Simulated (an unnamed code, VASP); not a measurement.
**RbBr3 in VASP and in the unnamed code**

```
CELL_PARAMETERS angstrom
0.00000 3.89229 3.89229
3.89229 0.00000 3.89229
3.89229 3.89229 0.00000
ATOMIC_POSITIONS crystal
Rb 0.00000 0.00000 0.00000
Br 0.25000 0.25000 0.25000
Br 0.75000 0.75000 0.75000
Br 0.50000 0.50000 0.50000
```

Change from the starting cell: species swapped into the Tc3Ge type (Fm-3m, No. 225).

Alike in both runs: task relaxation of cell and atoms; functional PBE; k mesh 10 × 10 × 10; occupations gaussian, width 0.1 eV; no spin polarisation.

```csv
,VASP,unnamed code
version,VASP 6.6.1,unnamed code
potentials or method,"VASP PAW PBE potentials, release 64 (Rb_sv, Br)","scalar-relativistic, plane waves, PAW"
plane-wave cutoff (eV),600,420
valence electrons in the cell,30,30
```

```tsv
	VASP	unnamed code	unnamed code less VASP
gap on the k mesh at the Fermi level, each at its own relaxed structure (eV)	none	none	-
relaxed volume (Å³/atom)	34.61	34.54	-0.074
relaxed cell length with the largest relative difference (Å)	5.807	5.803	-0.0041
energy change over the relaxation (meV/atom)	-46	-45	+0.9
```

A gap of «none» marks a metal or a gap that the smearing closes.

Caveats: the volume moved by over 15 %.

Run times:

|  | VASP | unnamed code |
| --- | --- | --- |
| wall time | not given | 12 s |
| run on | 1 core | 1 thread |
| processor | AMD EPYC 7R43 (Zen 3) | AMD EPYC 9R45 (Zen 5) |
| launch command | `mpirun -np 1 vasp_std > vasp.out` | `dft run input.yaml --threads 1 --pin off --max-ram 2048MiB --backend cpu --events-out ev --progress --plain --runs-dir out` |

Each run was timed once on a shared host, so it is rough. The unnamed code's time covers its whole relaxation, of 5 steps. The unnamed code was a development build.
